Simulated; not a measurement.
Write an input for a single-point calculation of ThSeO with PBE (scalar-relativistic), a cutoff of 420 eV (density cutoff 4 times that), a Γ-centred 6×6×4 mesh and Gaussian smearing of 0.05 eV, without spin polarisation. Forces, stress and eigenvalues are wanted. The structure:
```
Th O Se
1.0
     4.1255772605    0.0000000000    0.0000000000
     0.0000000000    4.1255772605    0.0000000000
     0.0000000000    0.0000000000    7.2734629755
Th O Se
2 2 2
Direct
  0.5000000000 0.0000000000 0.2058000000
  0.0000000000 0.5000000000 0.7942000000
  0.0000000000 0.0000000000 0.0000000000
  0.5000000000 0.5000000000 0.0000000000
  0.5000000000 0.0000000000 0.6497000000
  0.0000000000 0.5000000000 0.3503000000
```

```yaml
crystal:
  lattice:
    - [4.1255772605, 0.0, 0.0]
    - [0.0, 4.1255772605, 0.0]
    - [0.0, 0.0, 7.2734629755]
  atoms:
    - { symbol: Th, position: [0.5, 0.0, 0.2058] }
    - { symbol: Th, position: [0.0, 0.5, 0.7942] }
    - { symbol: O, position: [0.0, 0.0, 0.0] }
    - { symbol: O, position: [0.5, 0.5, 0.0] }
    - { symbol: Se, position: [0.5, 0.0, 0.6497] }
    - { symbol: Se, position: [0.0, 0.5, 0.3503] }
basis:
  ecutwfc: 420
  ecutrho_ratio: 4
kpoints:
  mp_grid: { grid: [6, 6, 4] }
hamiltonian:
  xc: pbe
scf:
  occupations: { method: gaussian, width: 0.05 }
output:
  forces: true
  stress: true
  eigenvalues: true
```

Launched as:
```sh
dft run input.yaml --threads 4 --pin off --max-ram 6144MiB --backend cpu --events-out ev --progress --plain --runs-dir out
```

Run as written, it has 68 valence electrons, 2393 plane waves at Γ, 16 symmetry operations and 30 irreducible k-points; it took 7 SCF iterations in all. Run time: 2.9 s on 4 threads of Arm Neoverse V2, with other jobs on the host, peak memory 0.52 GiB.

The start was a prototype's sites filled with these elements; the Crystallography Open Database holds the compound in this structure.
